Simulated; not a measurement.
**Zone-centre phonons of HfGe at 41 GPa: input and output**

These are results of DFT PBEsol, scalar-relativistic, plane waves, PAW, not measurements.

It can be run as:
```bash
dft run input.yaml --threads 1 --pin off --backend cpu --events-out ev --progress --plain --runs-dir out  # memory cap (--max-ram) not shown
```

Input (bare energies are in eV):
```yaml
crystal:
  lattice:
    - [0.0, 2.7008290418, 2.7008290418]
    - [2.7008290418, 0.0, 2.7008290418]
    - [2.7008290418, 2.7008290418, 0.0]
  atoms:
    - { symbol: Hf, position: [0.0, 0.0, 0.0] }
    - { symbol: Ge, position: [0.25, 0.25, 0.25] }
basis:
  ecutwfc: 420
kpoints:
  mp_grid: { grid: [10, 10, 10] }
hamiltonian:
  xc: pbesol
scf:
  occupations: { method: gaussian, width: 0.01 }
output:
  eigenvalues: true
phonons:
  method: dfpt
  eigenvectors: true
```

The end of the output:
```
--- Phonons (Γ-DFPT): 2 representative perturbations + reference, on 102 of 1000 k-points (Σ response iterations 6) ---
  k mesh reduced under 8 symmetry operations, with k and −k counted as one. Each operation leaves every solved displacement unchanged or reverses it
  ASR residual: 1.839e-4 → 0.000e0 eV/Å²; symmetrization residual: 3.813e-6 eV/Å²
  ASR residual per site (eV/Å²): 1.84e-4 1.22e-5
  Γ frequencies (cm⁻¹): 0.00 0.00 0.00 316.95 316.95 316.95
  non-analytic LO–TO correction: not included (Born effective charges unavailable; polar crystals: no LO–TO splitting at Γ)
```

The cell was built by swapping an element in a database structure (itself possibly hypothetical) and relaxing; it need not be the stable form of this composition. In a metal, frequencies and elastic constants depend on the k mesh and the smearing, soft modes and shear constants most. Spin–orbit coupling is left out, which can shift energies with elements as heavy as these.

Cost: the PBEsol phonon run behind this took 24 s of wall time on one thread (processor not recorded). The program was a development build.
